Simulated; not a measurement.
A relaxation computed with an electronic-structure code, from input to last step.

```yaml
crystal:
  lattice:
    - [1.5584313437, 0.8997607558, 6.0340102732]
    - [-1.5584313437, 0.8997607558, 6.0340102732]
    - [0.0, -1.7995215116, 6.0340102732]
  atoms:
    - { symbol: "Y", position: [0.0, 0.0, 0.0] }
    - { symbol: Rh, position: [0.7484, 0.7484, 0.7484] }
    - { symbol: Rh, position: [0.5849, 0.5849, 0.5849] }
basis:
  ecutwfc: 420
kpoints:
  mp_grid: { grid: [6, 6, 6] }
hamiltonian:
  xc: pbe
scf:
  occupations: { method: gaussian, width: 0.1 }
  lower_state_search: "off"
output:
  forces: true
  stress: true
  eigenvalues: true
relax:
  adjacent_minimum: "off"
  f_tol: 0.04
  max_steps: 70
  cell: { stress_tol: 0.4 }
```

```bash
dft run input.yaml --threads 1 --pin off --max-ram 2560MiB --backend cpu --events-out ev --progress --plain --runs-dir out
```

These are results of an electronic-structure code, DFT PBE, scalar-relativistic, plane waves, PAW, not measurements.

Of 7 frames 7 are shown, positions in Å and forces in eV/Å; the SCF threshold varies from step to step. Steps run on the plane waves of an earlier cell, with a Pulay correction in the pressure. The basis is chosen afresh for the last frame, the zero of the energies, and at times for earlier ones too; energy and pressure step there, also at an unchanged geometry.

```xyz
3
Lattice="1.5584 0.8998 6.0340 -1.5584 0.8998 6.0340 0.0000 -1.7995 6.0340" Properties=species:S:1:pos:R:3:forces:R:3 pbc="T T T" step=1 free_energy_over_end_meV_per_atom=1546.53 pressure_GPa=55.29
Y     0.0000    0.0000    0.0000    0.0000    0.0000    0.0234
Rh    0.0000    0.0000   13.5476    0.0000    0.0000    7.8166
Rh    0.0000    0.0000   10.5879    0.0000    0.0000   -7.8400
3
Lattice="1.6126 0.9310 6.1552 -1.6126 0.9310 6.1552 0.0000 -1.8621 6.1552" Properties=species:S:1:pos:R:3:forces:R:3 pbc="T T T" step=2 free_energy_over_end_meV_per_atom=480.48 pressure_GPa=16.45
Y     0.0000    0.0000    0.0004    0.0000    0.0000   -0.0430
Rh    0.0000    0.0000   14.0178    0.0000    0.0000    3.9163
Rh    0.0000    0.0000   10.6018    0.0000    0.0000   -3.8736
3
Lattice="1.5976 0.9224 6.2199 -1.5976 0.9224 6.2199 0.0000 -1.8447 6.2199" Properties=species:S:1:pos:R:3:forces:R:3 pbc="T T T" step=3 free_energy_over_end_meV_per_atom=99.94 pressure_GPa=5.61
Y     0.0000    0.0000   -0.0002    0.0000    0.0000   -0.0328
Rh    0.0000    0.0000   14.3657    0.0000    0.0000    1.7691
Rh    0.0000    0.0000   10.5135    0.0000    0.0000   -1.7363
3
Lattice="1.6283 0.9401 6.3154 -1.6283 0.9401 6.3154 0.0000 -1.8802 6.3154" Properties=species:S:1:pos:R:3:forces:R:3 pbc="T T T" step=4 free_energy_over_end_meV_per_atom=10.04 pressure_GPa=-3.23
Y     0.0000    0.0000   -0.0027    0.0000    0.0000   -0.0415
Rh    0.0000    0.0000   14.7344    0.0000    0.0000    0.2062
Rh    0.0000    0.0000   10.5294    0.0000    0.0000   -0.1647
3
Lattice="1.6226 0.9368 6.1711 -1.6226 0.9368 6.1711 0.0000 -1.8736 6.1711" Properties=species:S:1:pos:R:3:forces:R:3 pbc="T T T" step=5 free_energy_over_end_meV_per_atom=0.84 pressure_GPa=0.45
Y     0.0000    0.0000   -0.0070    0.0000    0.0000    0.0203
Rh    0.0000    0.0000   14.4282    0.0000    0.0000    0.0145
Rh    0.0000    0.0000   10.2627    0.0000    0.0000   -0.0350
3
Lattice="1.6269 0.9393 6.1598 -1.6269 0.9393 6.1598 0.0000 -1.8785 6.1598" Properties=species:S:1:pos:R:3:forces:R:3 pbc="T T T" step=6 free_energy_over_end_meV_per_atom=0.61 pressure_GPa=0.19
Y     0.0000    0.0000   -0.0067    0.0000    0.0000    0.0199
Rh    0.0000    0.0000   14.4047    0.0000    0.0000   -0.0071
Rh    0.0000    0.0000   10.2407    0.0000    0.0000   -0.0128
3
Lattice="1.6269 0.9393 6.1598 -1.6269 0.9393 6.1598 0.0000 -1.8785 6.1598" Properties=species:S:1:pos:R:3:forces:R:3 pbc="T T T" step=7 free_energy_over_end_meV_per_atom=0.00 pressure_GPa=0.19
Y     0.0000    0.0000   -0.0067    0.0000    0.0000    0.0199
Rh    0.0000    0.0000   14.4047    0.0000    0.0000   -0.0064
Rh    0.0000    0.0000   10.2407    0.0000    0.0000   -0.0135
```

The start puts this composition into another compound's structure type, which needn't suit it. At the end the space group is R3m (tolerance 0.05 Å).

It took 26 s on 1 thread of Arm Neoverse V2 (shared host), peak memory 0.32 GiB.

The k mesh is coarse.